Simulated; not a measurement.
The calculation used DFT PBE, scalar-relativistic, plane waves, PAW. Settings: cutoff 420 eV, Γ-centred meshes spaced at most about 0.3 Å⁻¹ (2π included), Gaussian smearing. No spin polarisation in the final relaxations.

Temperature and zero-point effects are left out.

Two forms of Be₂ZnO₃ were relaxed alike.

A.

```
Be Zn O
1.0
    -1.42225    1.42225    6.32867
     1.42225   -1.42225    6.32867
     1.42225    1.42225   -6.32867
Be Zn O
2 1 3
Cartesian
  0.0000 0.0000 8.5803
  0.0000 0.0000 4.0771
  0.0000 0.0000 0.0000
  0.0000 1.4223 3.1643
  1.4223 0.0000 4.9758
  1.4223 0.0000 1.3529
```

B.

```
Be Zn O
1.0
     4.36006   -2.50567    0.00000
     4.36006    2.50567    0.00000
     0.00000    0.00000    4.63413
Be Zn O
4 2 6
Direct
  0.01367 0.33391 0.00103
  0.66609 0.98633 0.00103
  0.98633 0.66609 0.50103
  0.33391 0.01367 0.50103
  0.31988 0.68012 0.99185
  0.68012 0.31988 0.49185
  0.04859 0.33573 0.36070
  0.28390 0.71610 0.42564
  0.66427 0.95141 0.36070
  0.71610 0.28390 0.92564
  0.95141 0.66427 0.86070
  0.33573 0.04859 0.86070
```

Question: Which would you expect to be lower, and how large is the difference?

Answer: B is lower, by 66 meV/atom. A has Be and Zn ordered on zinc blende sites, space group I-4m2 (No. 119), 8.5 Å³/atom and a gap of 3.08 eV on its mesh; B has Be and Zn ordered on wurtzite sites, space group Cmc2_1 (No. 36), 8.4 Å³/atom and a gap of 3.75 eV. In A, Be has 4 O at 1.68–1.69 Å; Zn has 4 O at 1.96 Å; O on a site of symmetry -4m2 is surrounded by 4 Be at 1.69 Å; 1 more site not described. In B, Be is surrounded by 4 O at 1.66–1.68 Å; Zn is surrounded by 4 O at 1.99–2.02 Å; O on a site of symmetry 1 has 3 Be at 1.66–1.68 Å and 1 Zn at 1.99 Å; 1 more site not described. Both come from invented guesses.

Kohn–Sham gaps at this level usually fall short of measured ones. With atoms moved at random, Cmc2_1 came back. Other cells relaxed within their symmetry can be saddle points.

Run times: of two of the runs behind this (PBE cell relaxation; inputs of 6 to 12 atoms), the shorter took 99 s of wall time and the longer 2.3 min, on one thread of Intel Xeon at 2.5 GHz (Skylake/Cascade Lake). Launch command: `dft run input.yaml --threads 1 --pin off --max-ram 2560MiB --backend cpu --events-out ev --progress --plain --runs-dir out`. The hosts were shared with other jobs. The program was a development build.
